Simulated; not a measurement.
**Stability test of a Y3Sc cell**

Method: DFT PBE, scalar-relativistic, plane waves, PAW. Cutoff 420 eV; k points 10×10×10 on the computed 4-atom cell (Γ-centred); Gaussian smearing, width 0.10 eV; no spin polarisation.

The cell below (4 atoms, Pm-3m (No. 221)) is relaxed within its symmetry. It is a trial structure, and others of Y3Sc can lie lower.

```xyz
4
Lattice="4.9532 0.0000 0.0000 0.0000 4.9532 0.0000 0.0000 0.0000 4.9532" Properties=species:S:1:pos:R:3 pbc="T T T"
Y     0.0000    2.4766    2.4766
Y     2.4766    0.0000    2.4766
Y     2.4766    2.4766    0.0000
Sc    0.0000    0.0000    0.0000
```

For the test a repeat of it with 8 atoms was strained at random by about 1.5 %, the atoms were moved at random (σ = 0.15 Å), and all was relaxed without symmetry on a coarse k mesh with 0.1 eV smearing.

For metals, differences of a few meV/atom aren't resolved.

Question: Is the structure stable against such a distortion?

Answer: It returns to Pm-3m (No. 221), within 1 meV/atom of the start's energy. No instability shows in this cell, though one random start can't exclude a very soft mode.

Cost: 3 runs of about 10 core-minutes in all, on Arm Neoverse V2 (shared hosts).